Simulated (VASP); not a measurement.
Set up this calculation in VASP 6.6.1, as the native input.

```
Task                   : work function
Functional             : PBE
Potentials or basis    : VASP PAW PBE potentials, release 64 (Nb_sv)
Cutoff                 : 520 eV
k mesh                 : 10 × 10 × 1
Occupations            : fermi-dirac, width 0.05 eV
Spin                   : no spin polarisation
Dipole correction      : yes
Further INCAR settings : ALGO = Normal; EDIFF = 1e-07; EFIELD = 0.1
```

The structure of Nb lies in POSCAR:

```
Nb
1.0
    2.5586800000      0.0000000000      0.0000000000
    0.0000000000      2.5586100000      0.0000000000
    0.0000000000      0.0000000000     23.8000000000
Nb
1
Direct
    0.0000000000      0.5000000000      0.2941200000
```

The cell was built by a generator and needn't be a form met in nature.

The input as run:

INCAR

```
SYSTEM = Nb
PREC     = Accurate       ! precision mode
ENCUT    = 520            ! plane-wave cutoff, eV
EDIFF    = 1E-7           ! SCF threshold, eV
ISMEAR   = -1             ! smearing method
SIGMA    = 0.05           ! smearing width, eV
LREAL    = .False.        ! projectors in reciprocal space
LASPH    = .True.         ! aspherical terms in the spheres
NELM     = 80             ! most SCF steps
ALGO     = Normal         ! electronic algorithm
ISIF     = 2              ! what is computed and relaxed
LWAVE    = .False.        ! write WAVECAR
LCHARG   = .False.        ! write CHGCAR
LDIPOL   = .True.       
IDIPOL   = 3            
DIPOL    = 0.5 0.5 0.294
GGA      = PE             ! functional
EFIELD   = 0.1          
LVHAR    = .True.       
LVACPOTAV= .True.
```

KPOINTS

```
Automatic mesh
0
Gamma
  10 10 1
  0 0 0
```

Potentials or basis: VASP PAW PBE potentials, release 64 (Nb_sv).

Run with:

```sh
$ cat potpaw_PBE.64/Nb_sv/POTCAR > POTCAR
$ mpirun -np 1 vasp_std > vasp.out
```

It gave:

```yaml
Band_gap_on_the_k_mesh: none (metal or under the smearing width)
Work_function_of_the_upper_face: 4.26 eV
Work_function_of_the_lower_face: 5.47 eV
```

Run time: 38 s on 1 thread of Intel(R) Xeon(R) 6975P-C (Granite Rapids), with other jobs on the host, peak memory 0.26 GiB.
